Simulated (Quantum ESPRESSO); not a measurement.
# TiP: zone-centre phonons under several settings

```
Ti P
1.0
     0.00000    2.77530    2.77530
     2.77530    0.00000    2.77530
     2.77530    2.77530    0.00000
Ti P
1 1
Direct
  0.50000 0.50000 0.50000
  0.25000 0.25000 0.25000
```

The cell was built by a generator and needn't be a form met in nature.

All runs used Quantum ESPRESSO 7.5; potentials GBRV 1.5 PBEsol; k mesh 8 × 8 × 8; no spin polarisation; cutoff 612 eV; occupations cold, width 0.2 eV.

```tsv
level	geometry	volume (Å³/atom)	pressure (GPa)	lowest optical mode without the field (cm⁻¹)
PBEsol	relaxed at 0 GPa	20.66	0.0	379
PBEsol	relaxed at 5 GPa	19.68	5.0	407
PBEsol	relaxed at 10 GPa	18.89	10.0	431
PBEsol	relaxed at 20 GPa	?	20.0	?
PBEsol	relaxed at 40 GPa	15.90	40.0	543
```

Problem. What stands in the row left open?

Solution. Volume 17.64 Å³/atom; lowest optical mode without the field 473 cm⁻¹.

Caveats: the cell is more than 3 GPa from zero pressure, which shifts response properties (some runs); the mesh is thin for the phonons of a metal (some runs); the volume moved by over 15 % at a fixed basis, so the end points are rough (some runs).

For the row left open. Caveat: the mesh is thin for the phonons of a metal; the volume moved by over 15 % at a fixed basis, so the end points are rough; the cell is more than 3 GPa from zero pressure, which shifts response properties.

Time and hardware: 5 timed runs behind this (PBEsol phonon) needed 2.9 to 3.4 min of wall time each (median 3.1 min), on one thread of Arm Neoverse V2. The hosts were shared with other jobs.
